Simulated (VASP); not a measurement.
# NaF in VASP: work function with PBE

Aim: the work function of NaF with PBE.

Program: VASP 6.6.1. These are calculated values, not measurements. Logs are shortened: lines on timing, memory, paths and dates and some standing lists are left out, and cuts for length are marked.

**1. Starting point**

The cell holds a slab with vacuum, 18 atoms: a = 3.319 Å, b = 3.319 Å, c = 32.775 Å, α = 90.00°, β = 90.00°, γ = 90.00°.

The cell was built by a generator and needn't be a form met in nature.

**2. Work function, PBE**

Input file INCAR:

```
SYSTEM = NaF
ALGO = Normal
DIPOL = 0.5 0.5 0.500
EDIFF = 1E-7
ENCUT = 520
GGA = PE
IDIPOL = 3
ISIF = 2
ISMEAR = 0
KPAR = 4
LASPH = .TRUE.
LCHARG = .TRUE.
LDIPOL = .TRUE.
LREAL = .FALSE.
LVACPOTAV = .TRUE.
LVHAR = .TRUE.
LWAVE = .FALSE.
NELM = 80
PREC = Accurate
SIGMA = 0.03
```

Input file KPOINTS:

```
k-points
0
G
  8 8 1
  0 0 0
```

Input file POSCAR:

```
NaF                                     
1.0
    3.3190602400      0.0000000000      0.0000000000
    0.0000000000      3.3190602400      0.0000000000
    0.0000000000      0.0000000000     32.7754400000
  Na              F             
     9     9
Direct
     0.0000000000000000    0.0000000000000000    0.2139297874892306
     0.5000000000000000    0.5000000000000000    0.2850484543162013
     1.0000000000000000    0.0000000000000000    0.3567722538174519
     0.5000000000000000    0.5000000000000000    0.4283874569801210
     0.0000000000000000    0.0000000000000000    0.5000000000000000
     0.5000000000000000    0.5000000000000000    0.5716125430198790
     0.0000000000000000    0.0000000000000000    0.6432277461825481
     0.5000000000000000    0.5000000000000000    0.7149515456837986
     0.0000000000000000    0.0000000000000000    0.7860702125107694
     0.5000000000000000    0.5000000000000000    0.2131522667465464
     1.0000000000000000    0.0000000000000000    0.2851852360678179
     0.5000000000000000    0.5000000000000000    0.3567826380029270
     0.0000000000000000    0.0000000000000000    0.4283897695112687
     0.5000000000000000    0.5000000000000000    0.5000000000000000
     0.0000000000000000    0.0000000000000000    0.5716102304887313
     0.5000000000000000    0.5000000000000000    0.6432173619970730
     0.0000000000000000    0.0000000000000000    0.7148147639321820
     0.5000000000000000    0.5000000000000000    0.7868477332534535
```

Potentials or basis: VASP PAW PBE potentials, release 64 (Na_pv, F).

Launch:

```
$ cat potpaw_PBE.64/Na_pv/POTCAR potpaw_PBE.64/F/POTCAR > POTCAR
$ mpirun -np 4 vasp_std > vasp.out
```

OUTCAR:

```text
SYSTEM = NaF
   EDIFF = 1E-7
   ENCUT = 520
   GGA = PE
   ISIF = 2
   ISMEAR = 0
   LASPH = .TRUE.
   LREAL = .FALSE.
   NELM = 80
   PREC = Accurate

 ion  position               nearest neighbor table
   1  0.000  0.000  0.214-  11 2.34  10 2.35  10 2.35  10 2.35  10 2.35
   2  0.500  0.500  0.285-  11 2.35  11 2.35  11 2.35  11 2.35
   3  0.000  0.000  0.357-  11 2.35  12 2.35  12 2.35  12 2.35  12 2.35  13 2.35
   4  0.500  0.500  0.428-  12 2.35  13 2.35  13 2.35  13 2.35  13 2.35  14 2.35
   5  0.000  0.000  0.500-  14 2.35  14 2.35  14 2.35  14 2.35  15 2.35  13 2.35
   6  0.500  0.500  0.572-  16 2.35  15 2.35  15 2.35  15 2.35  15 2.35  14 2.35
   7  0.000  0.000  0.643-  17 2.35  16 2.35  16 2.35  16 2.35  16 2.35  15 2.35
   8  0.500  0.500  0.715-  17 2.35  17 2.35  17 2.35  17 2.35
   9  0.000  0.000  0.786-  17 2.34  18 2.35  18 2.35  18 2.35  18 2.35
  10  0.500  0.500  0.213-   1 2.35   1 2.35   1 2.35   1 2.35
  11  0.000  0.000  0.285-   1 2.34   3 2.35   2 2.35   2 2.35   2 2.35   2 2.35
  12  0.500  0.500  0.357-   4 2.35   3 2.35   3 2.35   3 2.35   3 2.35
  13  0.000  0.000  0.428-   4 2.35   4 2.35   4 2.35   4 2.35   5 2.35   3 2.35
  14  0.500  0.500  0.500-   5 2.35   5 2.35   5 2.35   5 2.35   6 2.35   4 2.35
  15  0.000  0.000  0.572-   6 2.35   6 2.35   6 2.35   6 2.35   5 2.35   7 2.35
  16  0.500  0.500  0.643-   6 2.35   7 2.35   7 2.35   7 2.35   7 2.35
  17  0.000  0.000  0.715-   9 2.34   7 2.35   8 2.35   8 2.35   8 2.35   8 2.35
  18  0.500  0.500  0.787-   9 2.35   9 2.35   9 2.35   9 2.35

  LATTYP: Found a simple tetragonal cell.
 ALAT       =     3.3190602400
 C/A-ratio  =     9.8749156779

  Lattice vectors:

 A1 = (   3.3190602400,   0.0000000000,   0.0000000000)
 A2 = (   0.0000000000,   3.3190602400,   0.0000000000)
 A3 = (   0.0000000000,   0.0000000000,  32.7754400000)

Analysis of symmetry for initial positions (statically):
=====================================================================
 Subroutine PRICEL returns:
 Original cell was already a primitive cell.

 Routine SETGRP: Setting up the symmetry group for a
 simple tetragonal supercell.

 Subroutine GETGRP returns: Found 16 space group operations
 (whereof 16 operations were pure point group operations)
 out of a pool of 16 trial point group operations.

The static configuration has the point symmetry D_4h.

Analysis of symmetry for dynamics (positions and initial velocities):
=====================================================================
 Subroutine PRICEL returns:
 Original cell was already a primitive cell.

[... 141 lines left out ...]
   NUPDOWN=      -1.0000    fix difference up-down
   EMIN   =  10.00;   EMAX   =-10.00  energy-range for DOS
   EFERMI =   0.00;   METHOD = LEGACY
   ISMEAR =     0;   SIGMA  =   0.03  broadening in eV -4-tet -1-fermi 0-gaus
   EFERMI_NEDOS =   21; number of points for ismear=-14 and -15
   IALGO  =     38    algorithm
   IMIX   =      4    mixing-type and parameters
     AMIX     =   0.40;   BMIX     =  1.00
     AMIX_MAG =   1.60;   BMIX_MAG =  1.00
  volume/ion in A,a.u.               =      20.06       135.36
  Fermi-wavevector in a.u.,A,eV,Ry     =   1.152583  2.178065 18.074616  1.328447
  Thomas-Fermi vector in A             =   2.289233
   LORBIT       =      0    0 simple, 1 ext, 2 COOP (PROOUT), +10 PAW based schemes
   GGA     = PE    functional components
   LHFCALC =     F    Hartree Fock is set to
   AEXX    =    0.0000 exact exchange contribution
   IVDW    =     0    specifies the selected vdW correction
   LEPSILON=     F    determine dielectric tensor
   LRPA    =     F    only Hartree local field effects (RPA)
 non-spin polarized calculation
 Gauss-broadening in eV      SIGMA  =   0.03
  energy-cutoff  :      520.00
  volume of cell :      361.06
 maximum number of plane-waves:      9772
 NGX is ok and might be reduce to    28
   NGX = 13   NGY = 13   NGZ =121

 dipolmoment           0.000000      0.000000     -0.000000 electrons x Angstroem

 number of electron     126.0000010 magnetization

 dipolmoment           0.000000      0.000000      0.000000 electrons x Angstroem

 Free energy of the ion-electron system (eV)
  ---------------------------------------------------
  ext. energy  EPLUGINS =         0.00000000
  ---------------------------------------------------
  free energy    TOTEN  =       -76.74935401 eV

  energy without entropy =      -76.74935401  energy(sigma->0) =      -76.74935401

 E-fermi :  -3.6921     XC(G=0):  -6.0955

 val. band max:       -3.8327706330   @ k =   0.0000   0.0000   0.0000
 cond. band min:       1.8535024654   @ k =   0.0000   0.0000   0.0000
 fundamental gap:      5.6862730984
 Fermi energy:        -3.6920672045

 k-point     1 :       0.0000    0.0000    0.0000
  band No.  band energies     occupation
      1     -23.4647      2.00000
      2     -23.4628      2.00000
      3     -23.3413      2.00000
      4     -23.3187      2.00000
      5     -23.2745      2.00000
      6     -23.2494      2.00000
[... 1159 lines left out ...]
     74       9.0107      0.00000
     75       9.0310      0.00000

------------------------ aborting loop because EDIFF is reached ----------------------------------------

  FORCE on cell =-STRESS in cart. coord.  units (eV):
  Direction    XX          YY          ZZ          XY          YZ          ZX
  --------------------------------------------------------------------------------------
  -------------------------------------------------------------------------------------
  Total       -1.0520818     -1.0520818     -0.0307391      0.0000000      0.0000000     -0.0000000
  in kB       -4.6685422     -4.6685422     -0.1364026      0.0000000      0.0000000     -0.0000000
  external PRESSURE =      -3.1578290 kB  Pullay stress =       0.0000000 kB

 VOLUME and BASIS-vectors are now :
 -----------------------------------------------------------------------------
  energy-cutoff  :      520.00
  volume of cell :      361.06
      direct lattice vectors                 reciprocal lattice vectors
     3.319060240  0.000000000  0.000000000     0.301290103  0.000000000  0.000000000
     0.000000000  3.319060240  0.000000000     0.000000000  0.301290103  0.000000000
     0.000000000  0.000000000 32.775440000     0.000000000  0.000000000  0.030510651

 POSITION                                       TOTAL-FORCE (eV/Angst)
 -----------------------------------------------------------------------------------
      0.00000      0.00000      7.01164         0.000000      0.000000     -0.005487
      1.65953      1.65953      9.34259         0.000000      0.000000     -0.002731
      0.00000      0.00000     11.69337        -0.000000     -0.000000      0.002304
      1.65953      1.65953     14.04059         0.000000      0.000000     -0.000520
      0.00000      0.00000     16.38772         0.000000      0.000000     -0.000000
      1.65953      1.65953     18.73485         0.000000     -0.000000      0.000520
[... 10 lines left out ...]
      0.00000      0.00000     23.42837        -0.000000      0.000000      0.007386
      1.65953      1.65953     25.78928         0.000000     -0.000000      0.003490
 -----------------------------------------------------------------------------------
    total drift:                                0.000000      0.000000      0.000000

  FREE ENERGIE OF THE ION-ELECTRON SYSTEM (eV)
  ---------------------------------------------------
  free  energy   TOTEN  =       -76.7493540110 eV

  energy  without entropy=      -76.7493540110  energy(sigma->0) =      -76.74935401

 vacuum level on the upper side and lower side of the slab         2.967         2.967
```

It took 2.5 min on 4 MPI ranks of Intel Xeon 6975P-C (Granite Rapids), shared host; peak memory 0.62 GiB.

What came out:

| Item | Value |
| --- | --- |
| Free energy | -76.7494 eV |
| Largest force | 0.007 eV/Å |
| Band gap on the k mesh | 5.69 eV, direct |
| Ionisation potential of the upper face | 6.80 eV |

Forces on the atoms (eV/Å):
```
Na   0.000  0.000 -0.005
Na   0.000  0.000 -0.003
Na   0.000  0.000  0.002
Na   0.000  0.000 -0.001
Na   0.000  0.000  0.000
Na   0.000  0.000  0.001
Na   0.000  0.000 -0.002
Na   0.000  0.000  0.003
Na   0.000  0.000  0.005
F    0.000  0.000 -0.003
F    0.000  0.000 -0.007
F    0.000  0.000 -0.007
F    0.000  0.000 -0.001
F    0.000  0.000  0.000
F    0.000  0.000  0.001
F    0.000  0.000  0.007
F    0.000  0.000  0.007
F    0.000  0.000  0.003
```
